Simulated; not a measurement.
Theory: DFT PBE, scalar-relativistic, plane waves, PAW. All cells share a 420 eV cutoff and Γ-centred k meshes spaced at most about 0.3 Å⁻¹ (about 0.25 or finer for metals, 2π included). No spin polarisation.

All energies are static (0 K, no zero-point motion).

Two forms of TaMoW were relaxed alike.

A.

```
CELL_PARAMETERS angstrom
4.53433 0.00000 0.00000
-2.26717 3.92685 0.00000
0.00000 0.00000 2.79657
ATOMIC_POSITIONS crystal
Ta 0.33333 0.66667 0.49337
Mo 0.66667 0.33333 0.16146
W 0.00000 0.00000 0.84517
```

B.

```
CELL_PARAMETERS angstrom
0.00000 2.29222 6.77252
1.60491 0.00000 6.77252
1.60491 2.29222 0.00000
ATOMIC_POSITIONS crystal
Ta 0.66629 0.66629 0.33371
Mo 0.99756 0.99756 0.00244
W 0.33615 0.33615 0.66385
```

Problem. Which form is favoured at zero pressure, and by what margin per atom?

Solution. A is lower, by 21 meV/atom. A has space group P3m1 (No. 156), 16.6 Å³/atom and no gap on its mesh; B has space group Fmm2 (No. 42), 16.6 Å³/atom and no gap. In A, around Ta lie 3 Mo at 2.78 Å, 2 Ta at 2.80 Å, 3 W at 2.80 Å, 3 W at 3.18 Å and 3 Mo at 3.22 Å; around Mo lie 3 W at 2.76 Å, 3 Ta at 2.78 Å, 2 Mo at 2.80 Å, 3 Ta at 3.22 Å and 3 W at 3.24 Å; W is surrounded by 3 Mo at 2.76 Å, 2 W at 2.80 Å, 3 Ta at 2.80 Å, 3 Ta at 3.18 Å and 3 Mo at 3.24 Å. In B, around Ta lie 2 Mo at 2.79 Å, 4 Ta at 2.80 Å, 2 W at 2.81 Å, 2 Ta at 3.21 Å, 2 Mo at 3.24 Å and 2 W at 3.25 Å; Mo has 2 W at 2.71 Å, 2 Ta at 2.79 Å, 4 Mo at 2.80 Å, 2 W at 3.17 Å, 2 Mo at 3.21 Å and 2 Ta at 3.24 Å; W has 2 Mo at 2.71 Å, 4 W at 2.80 Å, 2 Ta at 2.81 Å, 2 Mo at 3.17 Å, 2 W at 3.21 Å and 2 Ta at 3.25 Å. Origin: A, invented, then shaken at random and relaxed again; B, reached from a Materials Project cell. Checks on A: no imaginary mode at Γ (other wave vectors untested).

The k mesh leaves some 4 meV/atom of noise in the energy of each metallic cell. Spin–orbit coupling, which can matter for Ta and W, is left out.
